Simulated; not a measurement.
# CrB-type AcSi

Method: PBE, scalar-relativistic; no spin polarisation; PAW, 600 eV, Γ-centred 3×6×6 mesh, 0.05 eV Gaussian smearing. The datasets are the program's generated set soft_2.

```cif
data_structure
_symmetry_space_group_name_H-M 'P 1'
_symmetry_Int_Tables_number 1
_cell_length_a 12.6471
_cell_length_b 6.3236
_cell_length_c 4.0972
_cell_angle_alpha 90.000
_cell_angle_beta 90.000
_cell_angle_gamma 135.999
_cell_volume 227.62
loop_
_atom_site_label
_atom_site_type_symbol
_atom_site_fract_x
_atom_site_fract_y
_atom_site_fract_z
_atom_site_occupancy
Ac1 Ac 0.42913 0.14174 0.25000 1
Ac2 Ac 0.07087 0.85826 0.75000 1
Si1 Si 0.28215 0.43570 0.25000 1
Si2 Si 0.21785 0.56430 0.75000 1
Ac3 Ac 0.92913 0.14174 0.25000 1
Ac4 Ac 0.57087 0.85826 0.75000 1
Si3 Si 0.78215 0.43570 0.25000 1
Si4 Si 0.71785 0.56430 0.75000 1
```

The start was a prototype's sites filled with these elements, not a measured cell.

The cell above (space group Cmcm at a tolerance of 0.05 Å) comes from a relaxation within its symmetry on a finer mesh. All atoms were then moved at random (spread 0.15 Å) and the cell was relaxed without symmetry at fixed volume.

A non-hydrostatic stress of up to 0.5 GPa remains in this cell.

**Question.** What does it relax into?

**Answer.** It returns: the energy ends 0.5 meV/atom under the undisturbed cell and space group Cmcm is found again (tolerance 0.05 Å). The test covers only distortions that fit this cell.

Spin–orbit coupling, which matters for such heavy elements, is left out. The k-mesh is coarse, so small energy differences aren't converged.

Wall times with 8 atoms in the input, where recorded: PBE single point, 46 s; PBE fixed-volume relaxation, 6.5 min. They ran on 2 threads (processor not recorded). Each time covers all that its run computed. The program was a development build.
